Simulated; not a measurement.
The cell is Rb₃Bi built on the BiF3 prototype; cell and atoms were relaxed with r2SCAN. It is cubic, Fm-3m (No. 225); conventional cell a = 8.989 Å, 45.39 Å³ an atom. Around Rb lie 4 Rb at 3.89 Å and 4 Bi at 3.89 Å; around Rb lie 8 Rb at 3.89 Å and 6 Bi at 4.49 Å; around Bi lie 14 Rb at 3.89–4.49 Å.

```cif
data_structure
_symmetry_space_group_name_H-M 'Fm-3m'
_symmetry_Int_Tables_number 225
_cell_length_a 8.9885
_cell_length_b 8.9885
_cell_length_c 8.9885
_cell_angle_alpha 90.000
_cell_angle_beta 90.000
_cell_angle_gamma 90.000
_cell_volume 726.21
loop_
_atom_site_label
_atom_site_type_symbol
_atom_site_symmetry_multiplicity
_atom_site_Wyckoff_symbol
_atom_site_fract_x
_atom_site_fract_y
_atom_site_fract_z
_atom_site_occupancy
Rb1 Rb 8 c 0.25000 0.75000 0.75000 1
Rb2 Rb 4 b 0.50000 0.00000 0.00000 1
Bi1 Bi 4 a 0.00000 0.00000 0.00000 1
```

4 runs of a plane-wave code on this cell differ in the functional (and in the settings that go with it). Levels are in eV from each run's valence top; v1 is the last filled band, c1 the first empty one.

Run A, mean stress +0.6 GPa (compression positive):

| point | v5 | v3 | v1 | c1 | c2 | c3 |
| --- | --- | --- | --- | --- | --- | --- |
| Γ | -11.59 | -0.13 | -0.13 | 0.09 | 2.24 | 2.24 |
| X | -11.59 | -1.00 | 0.00 | 1.39 | 1.69 | 3.39 |
| U | -11.59 | -0.80 | -0.09 | 1.67 | 2.31 | 3.49 |
| L | -11.63 | -1.11 | -0.20 | 2.15 | 2.93 | 3.31 |

Run B, mean stress +0.2 GPa (compression positive):

| point | v5 | v3 | v1 | c1 | c2 | c3 |
| --- | --- | --- | --- | --- | --- | --- |
| Γ | -12.71 | -0.10 | -0.10 | 1.11 | 3.51 | 3.51 |
| X | -12.71 | -1.10 | 0.00 | 2.56 | 2.91 | 4.76 |
| U | -12.72 | -0.87 | -0.08 | 2.88 | 3.57 | 4.87 |
| L | -12.75 | -1.22 | -0.20 | 3.33 | 4.32 | 4.60 |

Run C, mean stress 0.0 GPa (compression positive):

| point | v5 | v3 | v1 | c1 | c2 | c3 |
| --- | --- | --- | --- | --- | --- | --- |
| Γ | -12.11 | -0.13 | -0.13 | 0.56 | 2.56 | 2.56 |
| X | -12.11 | -0.95 | 0.00 | 1.77 | 2.09 | 3.82 |
| U | -12.11 | -0.75 | -0.09 | 2.05 | 2.69 | 3.90 |
| L | -12.15 | -1.04 | -0.20 | 2.61 | 3.38 | 3.67 |

Run D, mean stress -1.1 GPa (compression positive):

| point | v5 | v3 | v1 | c1 | c2 | c3 |
| --- | --- | --- | --- | --- | --- | --- |
| Γ | -11.49 | -0.14 | -0.14 | -0.08 | 2.19 | 2.19 |
| X | -11.49 | -1.03 | 0.00 | 1.26 | 1.57 | 3.33 |
| U | -11.49 | -0.83 | -0.09 | 1.54 | 2.21 | 3.40 |
| L | -11.52 | -1.16 | -0.21 | 2.02 | 2.77 | 3.25 |

Q: Match the runs to LDA, PBE, r2SCAN, PBE0.

A: A is PBE, B is PBE0, C is r2SCAN, D is LDA. In order of the gap: LDA none (overlap 0.08), PBE 0.09, r2SCAN 0.56, PBE0 1.11 eV.

Spin-unpolarised throughout. Whether this structure exists isn't addressed.

Spin-orbit coupling is left out; in compounds of Pb, Bi, Tl or Hg it can lower a gap by up to about 1 eV, split its edges or invert the bands.

The program warns that its thresholds are loose for a hybrid's stress.

Where bands overlap, v1 and c1 are numbered by the electron count and aren't everywhere filled or empty.

Gaps or overlaps of about a tenth of an eV are at the limit of these meshes: between the points read a gap can be smaller or closed.

The meshes of the hybrids are coarse, so their gaps aren't converged to the digits shown.

Wall-clock times with 4 atoms in the input: LDA single point, 3.1 s; PBE band structure, 5.5 s; PBE relaxation, 9.2 s; r2SCAN single point, 11 s; r2SCAN relaxation, 15 s; PBE0 single point, 2.3 min. They ran on 2 threads of Arm Neoverse V1. Launch command: `dft run input.yaml --threads 2 --pin off --max-ram 2211MiB --backend cpu --events-out ev --progress --plain --runs-dir out`. This isn't a like-for-like benchmark. The hosts were shared, so the times are rough. The program was a development build.
